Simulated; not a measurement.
**5 guesses for Nb2Sn2S and where they end**

All numbers below come from DFT PBE, scalar-relativistic, plane waves, PAW. All cells share a 420 eV cutoff and Γ-centred k meshes spaced at most about 0.3 Å⁻¹ (about 0.25 or finer for metals, 2π included). No spin polarisation in the final relaxations.

Each guess was relaxed in cell and atoms at zero pressure, within the symmetry of its start. These are static total energies at zero pressure. Coordination counts Nb or Sn atoms around S (for each partner element, those within 1.25 times its shortest distance or 1.15 times the sum of covalent radii, where it is the nearest in units of that sum or under 1.3; the shortest distance is added where it exceeds 1.18 times the sum of covalent radii).

| guess | made from | start group | V start (Å³/atom) | end group | V end (Å³/atom) | coordination at the end | gap on mesh (eV) | E over the lowest end (meV/atom) |
| --- | --- | --- | --- | --- | --- | --- | --- | --- |
| 1 | SmAl2Zn2 type | Fmmm | 23.7 | I4/mmm | 22.3 | S 8 from 3.1 Å | 0 | 717 |
| 2 | YMn2Si2 type | I4/mmm | 22.6 | I4/mmm | 21.5 | S 8 | 0 | 635 |
| 3 | LaMg2Si2 type | P4/mmm | 25.5 | ? | ? | ? | ? | ? |
| 4 | random cell | P6/mmm | 25.1 | P6/mmm | 30.0 | S 8 | 0 | 921 |
| 5 | Tm2SO2 type | P-3m1 | 19.4 | P-3m1 | 21.1 | S 6 | 0 | 0 |

Guess 3 as it starts:

```
Nb Sn S
1.0
     4.55551    0.00000    0.00000
     0.00000    4.55551    0.00000
     0.00000    0.00000    6.13635
Nb Sn S
2 2 1
Direct
  0.00000 0.50000 0.50000
  0.50000 0.00000 0.50000
  0.50000 0.50000 0.19907
  0.50000 0.50000 0.80093
  0.00000 0.00000 0.00000
```

Task: Fill in the missing row: what does this guess relax into, and where does it rank?

Result: It ends in space group P4/mmm (No. 123), with a = 3.703 Å, c = 8.136 Å, 22.3 Å³/atom and no gap. It lies 0.70 eV/atom over the lowest end, above guess 2 and below guess 1. Counting Nb or Sn atoms around S, this end has S 8 from 3.1 Å and the lowest (guess 5) has S 6.

```cif
data_structure
_symmetry_space_group_name_H-M 'P 1'
_symmetry_Int_Tables_number 1
_cell_length_a 3.7025
_cell_length_b 3.7025
_cell_length_c 8.1356
_cell_angle_alpha 90.000
_cell_angle_beta 90.000
_cell_angle_gamma 90.000
_cell_volume 111.53
loop_
_atom_site_label
_atom_site_type_symbol
_atom_site_fract_x
_atom_site_fract_y
_atom_site_fract_z
_atom_site_occupancy
Nb1 Nb 0.00000 0.50000 0.50000 1
Nb2 Nb 0.50000 0.00000 0.50000 1
Sn1 Sn 0.50000 0.50000 0.19874 1
Sn2 Sn 0.50000 0.50000 0.80126 1
S1 S 0.00000 0.00000 0.00000 1
```

Energies over the elements count from the elements' standard structures at the same level, with no fitted energy shifts. The references include grey tin.

Task: Is the lowest end bound against the elements?

Result: Yes: its formation energy is −0.25 eV/atom. It lies below the elements, which doesn't yet make it stable against other compounds or structures.

The reference form of S is held partly by dispersion forces, which this level lacks. Cells relaxed within their symmetry can be saddle points. A lower structure may well exist outside this small set. Some structure types and database cells were kept out of the candidates from the start, so a known form may be missing.

Timing: 5 of the runs behind this (PBE cell relaxation; inputs of 5 atoms) took 49 s to 9.6 min of wall time each (median 1.9 min), on one thread of Arm Neoverse V2. Launch command: `dft run input.yaml --threads 1 --pin off --max-ram 2560MiB --backend cpu --events-out ev --progress --plain --runs-dir out`. The hosts were shared with other jobs. The program was a development build.
